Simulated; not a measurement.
Method: DFT PBE, scalar-relativistic, plane waves, PAW. All cells share a 420 eV cutoff and Γ-centred k meshes spaced about 0.3 Å⁻¹ or finer (0.25 for metals, 2π included). No spin polarisation.

All energies are static (0 K, no zero-point motion).

Two relaxed structures of Mg₃S₂:

A.

```
CELL_PARAMETERS angstrom
-1.81090 1.81090 7.61478
1.81090 -1.81090 7.61478
1.81090 1.81090 -7.61478
ATOMIC_POSITIONS crystal
Mg 0.00000 0.00000 0.00000
Mg 0.34612 0.34612 0.00000
Mg 0.65389 0.65389 0.00000
S 0.16691 0.16691 0.00000
S 0.83309 0.83309 0.00000
```

B.

```
CELL_PARAMETERS angstrom
4.18490 0.00000 0.00000
-2.09245 3.62423 0.00000
0.00000 0.00000 15.60700
ATOMIC_POSITIONS crystal
Mg 0.33333 0.66667 0.89297
Mg 0.66667 0.33333 0.39297
Mg 0.66667 0.33333 0.75000
Mg 0.33333 0.66667 0.60703
Mg 0.66667 0.33333 0.10703
Mg 0.33333 0.66667 0.25000
S 0.66667 0.33333 0.58597
S 0.66667 0.33333 0.91403
S 0.33333 0.66667 0.41403
S 0.33333 0.66667 0.08597
```

Question: Which form is favoured at zero pressure, and by what margin per atom?

Answer: A is lower, by 62 meV/atom. A has space group I4/mmm (No. 139), 20.0 Å³/atom and a gap of 0.43 eV on its mesh; B has space group P6_3/mmc (No. 194), 23.7 Å³/atom and a gap of 0.38 eV. Counting S atoms around Mg (those within 1.25 times the shortest such distance or 1.15 times the sum of covalent radii, 1.27 where that leaves under three; a plus sign parts nearer from farther groups; a slash parts the counts of unlike sites), A has Mg 2/5 and B has Mg 2/3+1. The denser one is the lower, and pressure would at first widen the difference. In A, around Mg on a site of symmetry 4/mmm lie 2 S at 2.54 Å; around Mg on a site of symmetry 4mm lie 4 S at 2.57 Å and 1 S at 2.73 Å; S is surrounded by 5 Mg at 2.54–2.57 Å and 1 Mg at 2.73 Å. In B, around Mg on a site of symmetry 3m lie 3 S at 2.44 Å and 1 S at 3.01 Å; Mg on a site of symmetry -6m2 is surrounded by 2 S at 2.56 Å; S is surrounded by 4 Mg at 2.44–2.56 Å and 1 Mg at 3.01 Å. Both come from trial cells of a structure search, whose lowest cell (P6_3mc, 20.0 Å³/atom) lies 88 meV/atom below the lower of the two.

Kohn–Sham gaps at this level usually fall short of measured ones. Small gaps are read on the mesh alone, and bands can cross between its points. With atoms moved at random, A came back. B had no clear such test and can be a saddle point. Some types were kept out of the candidates beforehand, so the set may lack a known form.

Cost: 3 of the runs behind this (PBE cell relaxation; inputs of 5 to 10 atoms) took 19 s to 3.7 min of wall time each, on one thread of AMD EPYC 9R45 (Zen 5). Launch command: `dft run input.yaml --threads 1 --pin off --max-ram 2560MiB --backend cpu --events-out ev --progress --plain --runs-dir out`. The hosts were shared with other jobs. The program was a development build.
